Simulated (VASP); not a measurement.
Input of a VASP 6.6.1 run:

Contents of INCAR:

```
SYSTEM = MoSe2
  PREC = Accurate
  ENCUT = 600
  EDIFF = 1E-6
  ISMEAR = 0
  SIGMA = 0.05
  LREAL = .FALSE.
  LASPH = .TRUE.
  NELM = 60
  ALGO = Fast
  ISIF = 3
  LWAVE = .FALSE.
  LCHARG = .FALSE.
  GGA = PE
  IBRION = 2
  NSW = 60
  EDIFFG = -0.005
```

KPOINTS

```
regular mesh
0
G
  7 7 7
  0 0 0
```

POSCAR

```
MoSe2
1.0
    0.0000000000      3.1126059700      3.1126059700
    3.1126059700      0.0000000000      3.1126059700
    3.1126059700      3.1126059700      0.0000000000
Mo Se
1 2
Direct
    0.0000000000      0.0000000000      0.0000000000
    0.7500000000      0.7500000000      0.7500000000
    0.2500000000      0.2500000000      0.2500000000
```

Potentials or basis: VASP PAW PBE potentials, release 64 (Mo_sv, Se).

The run is started by

```bash
$ cat potpaw_PBE.64/Mo_sv/POTCAR potpaw_PBE.64/Se/POTCAR > POTCAR
$ mpirun -np 1 vasp_std > vasp.out
```

Q: Predict the relaxed cell.

A: a = 4.379 Å, b = 4.379 Å, c = 4.379 Å, α = 60.00°, β = 60.00°, γ = 60.00°.

Q: Estimate the space group after relaxing (to 0.05 Å).

A: Fm-3m (No. 225).

Q: Estimate the band gap on the k mesh.

A: None (metal or under the smearing width).

The path:
```csv
step,energy change (eV),largest force (eV/Å),pressure (GPa),volume (Å³)
1,0.0000,0.0000,-1.76,60.31
2,0.0005,0.0000,1.98,58.41
3,-0.0053,0.0000,0.00,59.37
```

Time and hardware: the PBE cell relaxation behind this (3 atoms in its input) took 46 s of wall time on one MPI rank of Intel Xeon Platinum 8488C (Sapphire Rapids). The host was shared with other jobs.
